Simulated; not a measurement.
**SnSe with Te replacing Se: Gradients around a point defect**

Defect: Te replacing Se, neutral cell, 32 atoms; a supercell of SnSe (space group Pnma) built from a computed structure from the Materials Project (it need not be an observed phase), with the ions relaxed around the defect (PBE).

```
CELL_PARAMETERS angstrom
11.66446 0.00000 0.00000
0.00000 8.25250 0.00000
0.00000 0.00000 9.40181
ATOMIC_POSITIONS crystal
Sn 0.61754 0.37532 0.18787
Sn 0.61878 0.37629 0.68962
Sn 0.61754 0.87468 0.18787
Sn 0.61878 0.87371 0.68962
Sn 0.87772 0.12500 0.43813
Sn 0.88086 0.12500 0.93842
Sn 0.88069 0.62500 0.43736
Sn 0.87922 0.62500 0.93841
Sn 0.39142 0.12500 0.32062
Sn 0.38158 0.12500 0.81173
Sn 0.38064 0.62500 0.31134
Sn 0.38486 0.62500 0.81189
Sn 0.11925 0.38596 0.05022
Sn 0.12023 0.37613 0.56278
Sn 0.11925 0.86404 0.05022
Sn 0.12023 0.87387 0.56278
Te 0.13977 0.12500 0.26526
Se 0.14595 0.12500 0.75938
Se 0.14514 0.62500 0.25668
Se 0.14852 0.62500 0.76239
Se 0.64202 0.12500 0.49222
Se 0.64521 0.12500 0.99016
Se 0.64576 0.62500 0.49067
Se 0.64402 0.62500 0.98953
Se 0.35503 0.37481 0.00952
Se 0.35619 0.37824 0.51312
Se 0.35503 0.87519 0.00952
Se 0.35619 0.87176 0.51312
Se 0.85183 0.37531 0.23970
Se 0.85448 0.37522 0.74009
Se 0.85183 0.87469 0.23970
Se 0.85448 0.87478 0.74009
```

Atom numbers follow the list; atoms alike are taken as one site, whose name carries the number of the first.

The defect sits at fractional position (0.1398, 0.1250, 0.2653).

Method: Kohn–Sham DFT, r2SCAN, plane waves and PAW, scalar-relativistic, 500 eV cutoff, Γ-centred 2×3×2 k-points, Fermi–Dirac smearing 0.01 eV.

V_zz is the principal component of the electric field gradient with the largest magnitude, and η = (V_xx − V_yy)/V_zz.

The last gradient column comes from a run on the pure host: its own cell of 8 atoms at the same lattice, r2SCAN, 3×8×7 k-points, ions relaxed with PBE. Small differences can come from the two k-meshes. The host run has forces up to 0.2 eV/Å, so its positions are off equilibrium and its gradients hang on them.

**Question.** What gradients do the nuclei at and around the defect feel?

**Answer.** The run is not spin-polarised.

```csv
site,atoms alike,distance (Å),V_zz (10²¹ V/m²),η,V_zz (η) in the pure host
Te,1,0.00,-8.91,0.67,Se -7.36 (0.14)
Sn13,2,2.96,-10.86,0.43,-11.04 (0.33)
Sn9,1,2.98,-10.75,0.25,-11.04 (0.33)
Sn5,1,3.46,-10.13,0.23,-11.04 (0.33)
Sn14,2,3.49,-10.60,0.38,-11.04 (0.33)
Se29,2,3.95,-7.92,0.18,-7.36 (0.14)
Se26,2,4.02,-7.88,0.12,-7.36 (0.14)
Se25,2,4.04,-6.55,0.25,-7.36 (0.14)
Se19,1,4.13,-7.10,0.87,-7.36 (0.14)
Sn6,1,4.31,-11.10,0.33,-11.04 (0.33)
Se18,1,4.65,-7.84,0.05,-7.36 (0.14)
Sn11,1,5.01,-11.16,0.27,-11.04 (0.33)
Sn2,2,7.17,-11.20,0.32,-11.04 (0.33)
Se24,1,7.56,-7.61,0.19,-7.36 (0.14)
```

The nearest sites are listed, then the nearest (where missing) and the farthest of each element: 14 of 24 sites, with |V_zz| up to 11.80 on the others.

Against the pure host, among the host's own atoms, the gradient tensor moves most on Se19 at 4.13 Å, by 3.07 along its most changed direction (V_zz from -7.36 to -7.10); on Se24, the farthest listed (7.56 Å), it moves by 0.55.

The impurity has 6 Sn at 2.96–3.49 Å.

The defect repeats with the cell of 32 atoms, so it feels its images. Se19, Se18, Sn11, Sn2 and Se24 lie about as near to a second image as to the first, so V_zz and η there (zeros too) aren't those beside a lone defect. The relaxation keeps the site symmetry m of the start, so the impurity can move only within its mirror plane; a start off the site could end lower. Without spin–orbit coupling the gradients at and beside Te can be off by some per cent, at some sites by more. With these PAW files V_zz is typically within 2 to 3 % of all-electron values, but misses above 10 % occur on Sn. Where η is near 1 the sign of V_zz means little. At these positions the forces reach 0.2 eV/Å with r2SCAN.

Run times: of two timed runs behind this (inputs of 8 to 32 atoms), the shorter took 3.6 min of wall time and the longer 4 min, on 1 to 4 threads of Arm Neoverse N1 or Intel Xeon Platinum 8259CL (Skylake/Cascade Lake). Launch command of the longer: `dft run input.yaml --threads 4 --pin off --max-ram 8192MiB --backend cpu --events-out ev --progress --plain --runs-dir out`. The machines were shared, so the times are rough. The program was a development build.
